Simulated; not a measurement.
**Polymorphs of MnB6**

Level of theory: DFT PBE, scalar-relativistic, plane waves, PAW. Settings: cutoff 420 eV, Γ-centred meshes spaced at most about 0.3 Å⁻¹, and about 0.25 Å⁻¹ or finer for metals (2π included), Gaussian smearing. No spin polarisation.

Formation energies are uncorrected and refer to the elements' standard structures at the same level.

These are static total energies at zero pressure. Larger cells and other orderings weren't all tried, so the list isn't exhaustive. Weakly bound directions are ill-defined at this level, which has no dispersion term (P6/mmm), and this can change margins and order among such cells. A magnetic state wasn't ruled out in cells without spin, among them Cmmm, P6/mmm, P6/m.

Invented guesses were relaxed alike, and ends that match in structure were merged. ΔE counts from the first row. Coordination counts B atoms around Mn (those within 1.25 times the shortest such distance or 1.15 times the sum of covalent radii, 1.27 where that leaves under three). The ends were matched against large subsets of the Crystallography Open Database and the Materials Project, so a missing match doesn't prove that a structure is unreported.

```csv
#,reached from,type and space group,atoms,Å³/atom,coordination,ΔE (meV/atom),gap on mesh (eV),in databases
1,random cell,Cmmm (No. 65),7,7.7,Mn 12,0,0.00,no match
2,"MoCl6 type (P-31m), changed on relaxing",P6/mmm (No. 191),7,8.5,Mn 12,103,0.00,no match
3,random cell,P6/m (No. 175),7,7.2,Mn 12,125,0.00,no match
```

The lowest: Space group Cmmm (No. 65), orthorhombic, a = 5.084 Å, b = 5.845 Å, c = 3.620 Å. Mn has 12 B at 2.07–2.14 Å; around B on a site of symmetry 2 lie 4 B at 1.73–1.84 Å and 2 Mn at 2.14 Å; B on a site of symmetry 2mm has 4 B at 1.73 Å, 1 B at 2.02 Å and 2 Mn at 2.07 Å. Its energy over the elements is −0.02 eV/atom. The formation energy is too near zero to say whether this cell lies below the elements. An observed structure of this formula, if there is one, may be missing.

```
Mn B
1.0
     2.54177   -2.92261    0.00000
     2.54177    2.92261    0.00000
     0.00000    0.00000    3.61997
Mn B
1 6
Cartesian
  0.0000 0.0000 0.0000
  1.2709 -1.4613 0.9189
  1.2709 1.4613 2.7011
  1.2709 -1.4613 2.7011
  1.2709 1.4613 0.9189
  4.0746 0.0000 1.8100
  1.0089 0.0000 1.8100
```

The second: Space group P6/mmm (No. 191), hexagonal, a = 3.566 Å, c = 5.399 Å. Around Mn lie 12 B at 2.09 Å; B has 4 B at 1.78 Å, 2 Mn at 2.09 Å and 1 B at 2.18 Å. Counting B atoms around Mn, the first and the second both have Mn 12. The first and the second both hold B–B nets. Cells relaxed within their symmetry can be saddle points. Some types were kept out of the candidates beforehand, so the set may lack a known form.
